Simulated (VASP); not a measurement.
TaAlO4, 6 atoms in the cell. The structure is tetragonal, space group I4/mmm (No. 139). Conventional cell: a = 5.235 Å, b = 5.235 Å, c = 9.800 Å, α = 90.00°, β = 90.00°, γ = 90.00°. Around Ta (site symmetry 4/mmm) lie 4 O at 1.90 Å. Around Al (site symmetry 4/mmm) lie 4 O at 1.80 Å. O (site symmetry m2m) is surrounded by 1 Al at 1.80 Å and 1 Ta at 1.90 Å. The cell was built by a generator and needn't be a form met in nature. The cell isn't the ideal one: random cell by space group and Wyckoff sites (I4/mmm, No. 139).

```yaml
Program: VASP 6.6.1
Task: single point
Functional: PBE
Potentials_or_basis: VASP PAW PBE potentials, release 64 (Ta_pv, Al, O)
Cutoff: 520 eV
k_mesh: 10 × 10 × 10
Occupations: gaussian, width 0.1 eV
Spin: no spin polarisation
Dipole_correction: no
Further_INCAR_settings: ALGO = Fast; EDIFF = 1e-07; NBANDS = 28
```

Potentials or basis: VASP PAW PBE potentials, release 64 (Ta_pv, Al, O).

Run with:

```console
$ cat potpaw_PBE.64/Ta_pv/POTCAR potpaw_PBE.64/Al/POTCAR potpaw_PBE.64/O/POTCAR > POTCAR
$ mpirun -np 1 vasp_std > vasp.out
```

Hardware: 1 thread of Intel(R) Xeon(R) Platinum 8488C (Sapphire Rapids), on a shared host.

How long does it take, and how much memory?

It took 11 min on 1 thread of Intel(R) Xeon(R) Platinum 8488C (Sapphire Rapids) (shared host), peak memory 0.56 GiB. Counts: scf iterations 18, k points 102.
